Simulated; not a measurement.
**What DFT gives for KF**

```
CELL_PARAMETERS angstrom
0.01003 2.63114 2.72741
2.71409 -0.01030 2.74774
2.72583 2.66322 -0.02204
ATOMIC_POSITIONS crystal
K 0.99874 0.01548 0.96613
F 0.50748 0.47576 0.53614
```

Method: r2SCAN, no spin polarisation; PAW, plane waves to 500 eV, 6×6×6 (shifted by 0.5, 0.5, 0 steps) mesh, fermi-dirac occupations (width 0.0257 eV), atoms fixed.

Q: What is the band gap?

A: The gap on the k mesh is 6.86 eV; the mesh may miss the band edges, so the true gap of this level can be smaller.

Q: Is it stable against the elements?

A: -2.90 eV an atom against the elements' usual phases (free molecules for gases, crystals otherwise, with no correction for O₂ or N₂), so it is bound against them; other compounds may still compete. Relaxing would lower it.

Q: Which atom feels the largest force, and which way?

A: The largest is on F2 (and as large on other atoms): 0.48 eV/Å, components (-0.09, -0.47, 0.08). It makes 163° with the line to a nearest neighbour, K1 at 2.44 Å, pointing away from it.

Q: Is the cell too large or too small?

A: The pressure is -0.6 GPa (compression positive), so with the atoms held at these fractions the cell would first shrink. The principal stresses -2.1, -1.5, 1.9 GPa differ, so its shape would change too.

Origin: a known structure type with other elements, at an estimated volume, so it need not be a known compound. Caveats: an odd or shifted mesh can miss the band edges, so this level's true gap may be smaller.

Time and hardware: the run behind this (2 atoms in its input) took 14 s of wall time on one thread (processor not recorded). The program was a development build.
